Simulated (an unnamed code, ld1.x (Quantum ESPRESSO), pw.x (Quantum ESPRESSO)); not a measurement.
# From atom to crystal: TM potential for zirconium (Zr)

- Element: zirconium
- Generator: ld1.x (Quantum ESPRESSO) 7.5
- Type: norm-conserving Troullier–Martins (Kleinman–Bylander form)
- Functional: PBE
- Relativity: scalar-relativistic
- Frozen core: [Kr]
- Valence charge: 4
- Reference configuration: 4d2 5s1.5 5p0 (charge +0.5)
- Partial waves: 5s (bound): rc 2.25 bohr; 5p (bound, empty): rc 3.40 bohr; 4d (bound): rc 2.90 bohr
- Local potential: all-electron potential smoothed inside 3.05 bohr (lloc = -1)
- Core correction: a·sin(br)/r model core inside 2.00 bohr

Atomic tests: cutoffs needed: 21 Ry and 40 Ry (the cutoffs (Ry, on a coarse ladder) from which the occupation-weighted sum of valence levels, in a spherical-Bessel basis at the reference potential, stays within 10 and 1 mRy of its value at 400 Ry); ghost test: no extra level below or beside the all-electron valence levels (s, p, d, f tested) (spherical-Bessel basis up to 400 Ry, 20 bohr box); largest excitation error: +62 meV (all-electron minus pseudo) for 4d1 5s2 5p0, out of 7 test configurations.

Crystal test: fcc Zr in pw.x 7.5, no spin, 13³ k-points, Fermi–Dirac smearing 0.01 Ry, cutoffs 50/200 Ry. The reference is all-electron LAPW (unnamed code) with the same functional, mesh and smearing; V0 and B0 come from Birch–Murnaghan fits to the pressures at five volumes. Errors are pseudo minus all-electron; Δ is the rms difference of the E(V) curves that follow from these fits, minima aligned, over ±6 % about the mean V0. Mesh and smearing are coarse, so the numbers serve the comparison and aren't converged zero-temperature values; the lattice is a test structure that the element need not adopt.

```csv
V (Å³/atom),P all-electron (GPa),P pseudo (GPa)
22.068,5.32,4.54
22.648,2.68,1.83
23.229,0.31,-0.60
23.810,-1.83,-2.79
24.390,-3.75,-4.74
```

All-electron: a0 = 4.534 Å (V0 = 23.31 Å³/atom), B0 = 89.0 GPa.

Pseudopotential: mean pressure error (GPa): -0.90; a0 (Å): 4.520; a0 error (%): -0.33; B0 error (%): +5.8; Δ (meV/atom): 4.5. The largest radius (3.40 bohr) exceeds half the bond length (3.03 bohr), so the spheres overlap, which is one possible source of error among others. The logarithmic derivative shows an extra or strongly shifted pseudo pole above the reference energy (s near 0.74 Ry).

**Question.** At the middle volume, how do free energy and pressure move when the wave cutoff is lowered (ecutrho kept at four times it)?

**Answer.**

```csv
cutoff (Ry),shift of F (meV/atom),shift of P (GPa)
22,+36.0,-1.58
30,+6.4,+0.01
40,+3.4,-0.09
```

The run at the middle volume (84 k-points, 8 iterations) took about 9.2 s on one core of a shared host (Neoverse-V1, 32 threads, 247 GiB, load 16).
